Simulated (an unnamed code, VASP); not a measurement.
One calculation of MgSb, two programs

```
Mg Sb
1.0
     0.00000    3.00801    3.00801
     3.00801    0.00000    3.00801
     3.00801    3.00801    0.00000
Mg Sb
1 1
Direct
  0.00000 0.00000 0.00000
  0.50000 0.50000 0.50000
```

Alike in both runs: task single point; functional PBE; k mesh 10 × 10 × 10; occupations methfessel-paxton of order 1, width 0.0731 eV; no spin polarisation.

```csv
,VASP,unnamed code
version,VASP 6.6.1,unnamed code
potentials or method,"VASP PAW PBE potentials, release 64 (Mg, Sb)",PAW plane waves
plane-wave cutoff (eV),520,420
valence electrons in the cell,7,25
```

|  | VASP | unnamed code | unnamed code less VASP |
| --- | --- | --- | --- |
| pressure (GPa) | -1.6 | -1.6 | +0.04 |

The functional is the same, so the differences come from potentials, cutoffs and numerics. The two sets of potentials don't hold the same shells in valence.

Spin-orbit coupling is left out, which matters for the levels of Sb.
